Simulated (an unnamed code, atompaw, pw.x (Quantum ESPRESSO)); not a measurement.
# From atom to crystal: PAW (atompaw) potential for W

W, PAW, made with atompaw 4.2.0.5 (PBE, scalar-relativistic). Core [Xe] 4f14, reference 5d4 6s2 6p0. Waves: 6s (bound): rc 3.00 bohr; 6s channel at -0.05 Ry: rc 3.00 bohr; 6p (bound, empty): rc 3.00 bohr; 6p channel at 0.75 Ry: rc 3.00 bohr; 5d (bound): rc 3.00 bohr; 5d channel at 0.77 Ry: rc 1.85 bohr. Local part: bessel scheme, radius 2.50 bohr. Core correction: smooth core density matched at 2.20 bohr. Augmentation charge: sinc compensation charge, radius 2.20 bohr; PAW radius 3.00 bohr; waves and projectors: custom polynom gramschmidtortho.

Atomic tests: cutoffs needed: 10 Ry and 18 Ry (the cutoffs (Ry, on a coarse ladder) from which the occupation-weighted sum of valence levels, in a spherical-Bessel basis at the reference potential, stays within 10 and 1 mRy of its value at 400 Ry); ghost test: no extra level below or beside the all-electron valence levels (s, p, d, f tested) (spherical-Bessel basis up to 400 Ry, 20 bohr box); lowest eigenvalue of the overlap operator: 0.18 (s channel).

Crystal test: sc W in pw.x 7.5, no spin, 12³ k-points, Fermi–Dirac smearing 0.01 Ry, cutoffs 40/400 Ry. The reference is all-electron LAPW (unnamed code) with the same functional, mesh and smearing; V0 and B0 come from Birch–Murnaghan fits to the pressures at five volumes. Errors are pseudo minus all-electron; Δ is the rms difference of the E(V) curves that follow from these fits, minima aligned, over ±6 % about the mean V0. Mesh and smearing are coarse, so the numbers serve the comparison and aren't converged zero-temperature values; the lattice is a test structure that the element need not adopt.

| V (Å³/atom) | P all-electron (GPa) | P pseudo (GPa) |
| --- | --- | --- |
| 17.612 | 9.79 | 14.37 |
| 18.076 | 3.46 | 7.53 |
| 18.539 | -2.09 | 1.53 |
| 19.002 | -6.95 | -3.73 |
| 19.466 | -11.21 | -8.34 |

All-electron: a0 = 2.638 Å (V0 = 18.36 Å³/atom), B0 = 216.4 GPa.

Pseudopotential: mean pressure error (GPa): +3.67; a0 (Å): 2.653; a0 error (%): +0.56; B0 error (%): +0.7; Δ (meV/atom): 14.8. The largest radius (3.00 bohr) exceeds half the bond length (2.50 bohr), so the spheres overlap, which is one possible source of error among others. This is a poor potential for the solid.

At the middle volume, how do free energy and pressure move when the wave cutoff is lowered (ecutrho held at 400 Ry)?

```json
{"cutoff (Ry)": "18", "shift of F (meV/atom)": "+116.2", "shift of P (GPa)": "-3.28"}
{"cutoff (Ry)": "24", "shift of F (meV/atom)": "+3.4", "shift of P (GPa)": "-0.13"}
{"cutoff (Ry)": "32", "shift of F (meV/atom)": "+1.1", "shift of P (GPa)": "+0.00"}
```

The run at the middle volume (84 k-points, 9 iterations) took about 18 s on one core of a shared host (Intel(R) Xeon(R) Platinum 8259CL CPU @ 2.50GHz, 96 threads, 755 GiB, load 56).
